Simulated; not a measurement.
CsGeCl3:

```xyz
5
Lattice="3.5556 2.0528 4.2146 -3.5556 2.0528 4.2146 0.0000 -4.1056 4.2146" Properties=species:S:1:pos:R:3 pbc="T T T"
Cs    0.0000    0.0000    6.3219
Ge    0.0000    0.0000    0.0000
Cl   -0.8118   -2.6996    4.2146
Cl    2.7438    0.6468    4.2146
Cl   -1.9320    2.0528    4.2146
```

The cell was built by a generator and needn't be a form met in nature.

The cell isn't the ideal one: as made, not relaxed: species swapped into the KNO3 type (R32, No. 155).

```yaml
Program: an electronic-structure code
Task: relaxation of cell and atoms
Functional: PBE
Potentials_or_basis: built-in PAW
Cutoff: 420 eV
Density_cutoff: 1680 eV
k_mesh: 3 × 3 × 3
Occupations: cold, width 0.1 eV
Spin: no spin polarisation
```

At the start: pressure 45.0 GPa; volume 36.91 Å³/atom.

Problem. Where does the relaxation end?

Solution. Over 13 steps the energy falls by 4240.8 meV/atom and the volume is 49.45 Å³/atom (+33.9 %); space group R32 (No. 155, to 0.05 Å).

The path:
```csv
step,energy change (eV),largest force (eV/Å),pressure (GPa),volume (Å³)
1,0.0000,31.1431,45.01,184.57
2,-13.3509,9.9189,16.08,192.09
3,-16.3338,7.4128,12.99,197.00
4,-20.4445,2.2919,5.00,209.15
5,-21.0656,0.5149,1.94,216.25
6,-21.1300,0.0421,1.07,219.37
7,-21.1380,0.1070,0.77,220.95
8,-21.1418,0.1591,0.63,222.09
9,-21.1530,0.2444,0.33,225.81
10,-21.1698,0.2855,0.02,231.98
11,-21.1908,0.2331,-0.19,240.66
12,-21.2026,0.0939,-0.15,246.66
13,-21.2042,0.0147,-0.05,247.23
```

Final structure:
```
Cs Ge Cl
1.0
     4.02511    2.32390    4.40513
    -4.02511    2.32390    4.40513
     0.00000   -4.64780    4.40513
Cs Ge Cl
1 1 3
Direct
  0.50000 0.50000 0.50000
  0.00000 0.00000 0.00000
  0.00000 0.30687 0.69313
  0.69313 0.00000 0.30687
  0.30687 0.69313 0.00000
```

Caveat: the volume moved by over 15 %.

Timing: the PBE cell relaxation behind this (5 atoms in its input) took 30 s of wall time on 2 threads of Intel Xeon Platinum 8259CL (Skylake/Cascade Lake). The host was shared, and the program was a development build.
